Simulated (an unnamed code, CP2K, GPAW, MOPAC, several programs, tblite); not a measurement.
## Many methods on one cell: SrTe (h-MgO type)

SrTe built on the h-MgO prototype, relaxed with r2SCAN in the unnamed code, was computed with several methods. It is hexagonal, P6_3/mmc (No. 194); conventional cell a = 5.677 Å, c = 6.642 Å, 46.35 Å³ an atom. Sr is surrounded by 5 Te at 3.28–3.32 Å; Te is surrounded by 5 Sr at 3.28–3.32 Å. Simulation only: spin-unpolarised, and no claim that this is the phase found in nature.

Space group P6_3/mmc (No. 194). a = 5.677 Å, b = 5.677 Å, c = 6.642 Å, α = 90.00°, β = 90.00°, γ = 120.00°
```
atom  site  symmetry       x       y       z
  Sr    2c      -6m2  0.3333  0.6667  0.2500
  Te    2d      -6m2  0.6667  0.3333  0.2500
```

Gaps and times are for a single point on this cell; volume and bulk modulus come from each method's own relaxation or energy curve at fixed shape, which is too stiff where a cell has free coordinates or axes. Times are rough, from shared hosts (Arm Neoverse V2), and each method has its own mesh and cell size. A dagger marks a closed or tiny gap in a crystal that DFT finds insulating: a failure of the method or a wrong SCF state. A double dagger marks a value from a curve with shape and coordinates held. PM6 (MOPAC) and GFN1-xTB (tblite): levels, charges or heat of formation failed a check of plausibility, so no values are given. A star marks a curve whose lowest point is an end point. PM6 (MOPAC), PM7 (MOPAC), GFN1-xTB (tblite), GFN2-xTB (tblite) treat a cluster of cells at its zone centre, which samples few k points: where these miss a band edge, the gap comes out too large for that reason alone. Gaps from k meshes are read at a limited set of points (mesh, symmetry points, PBE's band edges), so each method's own least gap may be somewhat smaller. xTB and the PM methods were fitted mostly to molecules, and can miss a solid's gap by electronvolts. Minimal bases can be far off for gaps. GLLB-SC's gap includes the derivative discontinuity. d marks a direct gap, i an indirect one (no mark: not told apart), a dash a value that wasn't computed or didn't pass its checks.

```tsv
method	kind	gap (eV)	own volume (Å³/atom)	bulk modulus (GPa)	atoms computed	processor time
PM6 (MOPAC)	semi-empirical	–	–	–	32	–
PM7 (MOPAC)	semi-empirical	7.61	–	–	32	–
light PBE (260 eV and a coarse mesh)	light plane-wave	2.15 i	–	–	4	1.7 s
GFN1-xTB (tblite)	tight binding	–	–	–	32	–
GFN2-xTB (tblite)	tight binding	0.02†	51.41*‡	10*‡	32	–
PBE	semilocal	2.15 i	46.70	25‡	4	6.6 s
PBE/SZV (CP2K)	small basis	1.36 d	51.77*‡	21*‡	4	–
PBE/DZVP (CP2K)	small basis	2.40 d	47.02‡	25‡	4	–
r2SCAN	semilocal	2.54 i	46.35	27‡	4	17 s
PBE/single zeta (GPAW)	small basis	2.34 i	–	–	4	–
GLLB-SC (GPAW)	model potential	4.12	–	–	4	–
```

Against r2SCAN (2.54 eV) and with closed or daggered gaps left aside, the nearest gap at the points sampled is that of PBE/DZVP (CP2K) (-0.14 eV) and the farthest that of PM7 (MOPAC) (+5.07 eV). r2SCAN is only a yardstick of convenience: semilocal gaps usually lie below measured ones, which GLLB-SC and hybrids aim to mend.

Volumes against r2SCAN's: PBE +0.8 %.

No spin-orbit coupling is included; it can move band edges with weight on the heavy atoms by tenths of an eV.
